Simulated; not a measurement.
All numbers below come from DFT PBE, scalar-relativistic, plane waves, PAW, and for the lanthanide a 4f-in-core norm-conserving potential. Settings: cutoff 690 eV, Γ-centred meshes spaced at most about 0.3 Å⁻¹, and about 0.25 Å⁻¹ or finer for metals (2π included), Gaussian smearing. Spin is collinear in cells that carry moments; the others ran without spin or lost their moments.

Temperature and zero-point effects are left out.

Question: Order these relaxed structures of Tb4WO by energy, lowest first, with the energy over the lowest of them.
A.
(parallel moments up to 0.9 μB)
```
Tb W O
1.0
     3.38636    0.00000    0.00000
    -1.69318    2.93268    0.00000
     0.00000    0.00000   13.98439
Tb W O
4 1 1
Direct
  0.66667 0.33333 0.61340
  0.00000 0.00000 0.83679
  0.00000 0.00000 0.16321
  0.66667 0.33333 0.38660
  0.66667 0.33333 0.00000
  0.00000 0.00000 0.50000
```

B.
(no moments)
```
Tb W O
1.0
     2.74542    1.58507    5.56181
    -2.74542    1.58507    5.56181
     0.00000   -3.17014    5.56181
Tb W O
4 1 1
Direct
  0.37458 0.37458 0.37458
  0.83283 0.83283 0.83283
  0.16717 0.16717 0.16717
  0.62542 0.62542 0.62542
  0.00000 0.00000 0.00000
  0.50000 0.50000 0.50000
```

C.
(parallel moments up to 0.7 μB)
```
Tb W O
1.0
     3.43951    0.00000    0.00000
    -1.71975    2.97870    0.00000
     0.00000    0.00000   13.59652
Tb W O
4 1 1
Cartesian
  0.0000 1.9858 12.2084
  0.0000 1.9858 4.5461
  1.7198 0.9929 9.0504
  1.7198 0.9929 1.3881
  0.0000 0.0000 6.7983
  0.0000 0.0000 0.0000
```

Answer: C (0 meV/atom), A (103 meV/atom), B (180 meV/atom). Forms: C P-3m1; A P-6m2; B R-3m. Counting Tb or W atoms around O (for each partner element, those within 1.25 times its shortest distance or 1.15 times the sum of covalent radii, where it is the nearest in units of that sum or under 1.3): C has O 6; A has O 6; B has O 2. All come from invented guesses.

Spin–orbit coupling, which can matter for W, is left out. A magnetic state wasn't ruled out in cells without spin, among them R-3m. The magnetic state reached may not be the lowest. Cells relaxed within their symmetry can be saddle points. Some structure types and database cells were kept out of the candidates from the start, so a known form may be missing.

The lanthanide is trivalent by construction, without f bands, f moments or other valences.
